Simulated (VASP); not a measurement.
## InSb (strained wurtzite), PBE single-point calculation: the unnamed code's output and VASP's

```
CELL_PARAMETERS angstrom
4.53222 0.00000 0.00000
-2.26611 3.92502 0.00000
0.00000 0.00000 7.68617
ATOMIC_POSITIONS crystal
In 0.33333 0.66667 0.00298
In 0.66667 0.33333 0.50298
Sb 0.33333 0.66667 0.37202
Sb 0.66667 0.33333 0.87202
```

The unnamed code printed

```
SCF 1 converged in 7 iterations: F = -24165.019829 eV  dr2 = 5.56e-9
  greatest PAW one-centre occupation: 0.995 electrons in one spin orbital (limit 2), on the Sb atom at site 2 (counted from 0), in its partial waves of l = 2
NSCF: frozen V_eff on 7 k-points
SCF converged after 7 iterations
Free energy (F): -24165.019829 eV
Harris-Foulkes:  -24165.019829 eV  (|F-HF|=2.00e-9)
Internal energy: -24165.019443 eV  (E = F + TS)
E sigma→0 (E₀):  -24165.019636 eV
Entropy (-TS):   -0.000386 eV (-0.096 meV/atom)
Fermi energy:    7.453390 eV
--- Per-component energies (eV) ---
  E_band       = -523.898762
  E_kinetic    = 901.762585
  E_local      = -6424.083571  (includes V_loc(G=0)·N_el)
  E_nonlocal   = 1460.086279
  E_hartree    = 2765.006739
  E_xc         = -707.484406
  E_vxc        = -391.196366  (∫ρ·V_xc dr)
  E_paw        = -17463.119755  (= ΣΔE_a)
  E_vpaw       = -1600.475478  (= ΣTr[D̂ρ^β])
  E_aug_tail   = 0.000049  (compensation charges beyond the density's cutoff)
  E_ewald      = -4697.187364
  E_smearing   = -0.000386  (= −TS)
  E_closure    = -0.000000  (closes the sum)
  Σ components = -24165.019829   (vs F -24165.019829, Δ=0.00e0)
--- Forces (eV/Å), atoms counted from 1 ---
  atom   1  In     0.00000000    -0.00000000     0.02582316
  atom   2  In     0.00000000     0.00000000     0.02582316
  atom   3  Sb     0.00000000    -0.00000000    -0.02583398
  atom   4  Sb    -0.00000000     0.00000000    -0.02583398
  max |Σ_I F_I| component: 2.16e-5 eV/Å
--- Stress (GPa, compression-positive) ---
        3.493296       0.000000      -0.000000
        0.000000       3.493296      -0.000000
       -0.000000       0.000000       1.571304
  P = ⅓ Tr σ = 2.8526 GPa (28.526 kbar)
--- Band table (eV; the first three rows and the last of 21) ---
  k-point 0: bands = ["-21.2377", "-21.2376", "-21.2311", "-21.2311", "-21.2308", "-21.2308", "-21.2143", "-21.2143", "-21.2135", "-21.2135", "-7.3116", "-7.2738", "-7.2714", "-7.2714", "-7.2575", "-7.2575", "-7.1950", "-7.1950", "-7.1883", "-7.1883", "-3.3680", "-2.1115", "1.6715", "6.4415", "6.4415", "6.9935", "7.2210", "7.4534", "7.4534", "7.9761", "10.2802", "10.2802", "10.3527"]
  k-point 1: bands = ["-21.2377", "-21.2376", "-21.2310", "-21.2310", "-21.2308", "-21.2308", "-21.2142", "-21.2142", "-21.2136", "-21.2136", "-7.3061", "-7.2793", "-7.2696", "-7.2696", "-7.2598", "-7.2598", "-7.1939", "-7.1939", "-7.1891", "-7.1891", "-3.2362", "-2.3797", "2.2278", "5.2707", "6.5586", "6.5586", "7.2602", "7.2602", "8.1087", "8.4975", "10.4802", "10.4880", "10.4880"]
  k-point 2: bands = ["-21.2377", "-21.2377", "-21.2309", "-21.2309", "-21.2309", "-21.2309", "-21.2139", "-21.2139", "-21.2139", "-21.2139", "-7.2927", "-7.2927", "-7.2649", "-7.2649", "-7.2649", "-7.2649", "-7.1913", "-7.1913", "-7.1913", "-7.1913", "-2.8672", "-2.8672", "3.5610", "3.5610", "6.8746", "6.8746", "6.8746", "6.8746", "8.4519", "8.4519", "10.9700", "10.9700", "10.9700"]
  k-point 20: bands = ["-21.2366", "-21.2366", "-21.2310", "-21.2310", "-21.2308", "-21.2308", "-21.2131", "-21.2131", "-21.2128", "-21.2128", "-7.3375", "-7.3375", "-7.2457", "-7.2457", "-7.2406", "-7.2406", "-7.1940", "-7.1940", "-7.1938", "-7.1938", "-1.5214", "-1.5214", "1.6072", "1.6072", "4.3098", "4.3098", "5.7801", "5.7801", "8.8106", "8.8106", "11.1865", "11.1865", "12.5319"]
```

The two codes use different PAW datasets and cutoffs. VASP's cell holds 36 valence electrons and the unnamed code's 56. The unnamed code's stress includes a Pulay correction; VASP's doesn't.

What does VASP give for the same cell and level of theory?

gap between bands v and c -0.01 eV (bands overlap: a metal); least direct gap 0.00 eV; pressure 2.8 GPa; largest force 0.03 eV/Å.

From OUTCAR

```
k-points           NKPTS =     21   k-points in BZ     NKDIM =     21   number of bands    NBANDS=     26

   NELECT =      36.0000    total number of electrons

   dimension x,y,z NGX =    36 NGY =   36 NGZ =   60
   dimension x,y,z NGXF=    72 NGYF=   72 NGZF=  120

  energy-cutoff  :      520.00
  volume of cell :      136.73
      direct lattice vectors                 reciprocal lattice vectors
     4.532221324  0.000000000  0.000000000     0.220642358  0.127387925  0.000000000
    -2.266110662  3.925018802  0.000000000     0.000000000  0.254775850  0.000000000
     0.000000000  0.000000000  7.686170245     0.000000000  0.000000000  0.130103806

 k-points in reciprocal lattice and weights: KPOINTS created by Atomic Simulation Env
   0.00000000  0.00000000  0.00000000       0.007
   0.16666667  0.00000000  0.00000000       0.042
   0.33333333  0.00000000  0.00000000       0.042
   0.50000000  0.00000000  0.00000000       0.021
   0.16666667  0.16666667  0.00000000       0.042
   0.33333333  0.16666667  0.00000000       0.083
   0.33333333  0.33333333  0.00000000       0.014
   0.00000000  0.00000000  0.25000000       0.014
   ...

 E-fermi :   5.1866

 k-point     1 :       0.0000    0.0000    0.0000
  band No.  band energies     occupation
      1      -9.5876      2.00000
      2      -9.5500      2.00000
      3      -9.5484      2.00000
      4      -9.5484      2.00000
      5      -9.5359      2.00000
      6      -9.5359      2.00000
      7      -9.4717      2.00000
      8      -9.4717      2.00000
      9      -9.4641      2.00000
     10      -9.4641      2.00000
     11      -5.6338      2.00000
     12      -4.3755      2.00000
     13      -0.6063      2.00000
     14       4.1713      2.00000
     15       4.1713      2.00000
     16       4.7280      2.00000
     17       4.9536      1.99998
     18       5.1866      1.00025
     19       5.1866      1.00025
     20       5.7047      0.00000
     21       8.0001      0.00000
     22       8.0001      0.00000
     23       8.0739      0.00000
     24       9.4984      0.00000
     25       9.4984      0.00000
     26      10.7190      0.00000

 k-point     2 :       0.1667    0.0000    0.0000
  band No.  band energies     occupation
      1      -9.5987      2.00000
      2      -9.5621      2.00000
      3      -9.5445      2.00000
      4      -9.5432      2.00000
      5      -9.5294      2.00000
      6      -9.5275      2.00000
      7      -9.4741      2.00000
      8      -9.4711      2.00000
      9      -9.4670      2.00000
     10      -9.4628      2.00000
     11      -5.4060      2.00000
     12      -4.1884      2.00000
     13      -0.5481      2.00000
     14       2.6996      2.00000
     15       2.9810      2.00000
     16       3.7579      2.00000
     17       4.5444      2.00000
     18       4.8568      2.00000
     19       6.2309      0.00000
     20       6.7269      0.00000
     21       8.0732      0.00000
     22       8.4393      0.00000
     23       8.4725      0.00000
     24       9.7399      0.00000
     25      10.3332      0.00000
     26      10.4871      0.00000

 k-point     3 :       0.3333    0.0000    0.0000
  band No.  band energies     occupation
      1      -9.6174      2.00000
      2      -9.5892      2.00000
      3      -9.5347      2.00000
      4      -9.5346      2.00000
      5      -9.5174      2.00000
      6      -9.5136      2.00000
      7      -9.4789      2.00000
      8      -9.4722      2.00000
      9      -9.4674      2.00000
     10      -9.4595      2.00000
     11      -4.7967      2.00000
     12      -3.7797      2.00000
     13      -0.6797      2.00000
     14       1.0299      2.00000
     15       1.6974      2.00000
     16       3.1643      2.00000
     17       3.7164      2.00000
     18       4.3172      2.00000
     19       6.4263      0.00000
     20       6.6982      0.00000
     21       8.3212      0.00000
     22       8.7589      0.00000
     23       8.8365      0.00000
     24      10.5995      0.00000
     25      11.1200      0.00000
     26      11.5043      0.00000

 ...

  Total        2.9619774      2.9619774      1.3206267      0.0000000      0.0000000     -0.0000000
  in kB       34.7079902     34.7079902     15.4748983      0.0000000      0.0000000     -0.0000000
  external PRESSURE =      28.2969595 kB  Pullay stress =       0.0000000 kB

 POSITION                                       TOTAL-FORCE (eV/Angst)
 -----------------------------------------------------------------------------------
      0.00000      2.61668      0.02293        -0.000000      0.000000      0.025352
      2.26611      1.30834      3.86602         0.000000      0.000000      0.025352
      0.00000      2.61668      2.85938         0.000000     -0.000000     -0.025352
      2.26611      1.30834      6.70247        -0.000000      0.000000     -0.025352
 -----------------------------------------------------------------------------------
    total drift:                               -0.000000     -0.000000      0.001096

  FREE ENERGIE OF THE ION-ELECTRON SYSTEM (eV)
  ---------------------------------------------------
  free  energy   TOTEN  =       -13.7499345856 eV

  energy  without entropy=      -13.7495487444  energy(sigma->0) =      -13.74974167
```

The PBE single point behind this (4 atoms in its input) took 90 s of wall time on one MPI rank of Intel Xeon Platinum 8488C. Command: `mpirun -np 1 vasp_std`. The host was shared with other jobs.
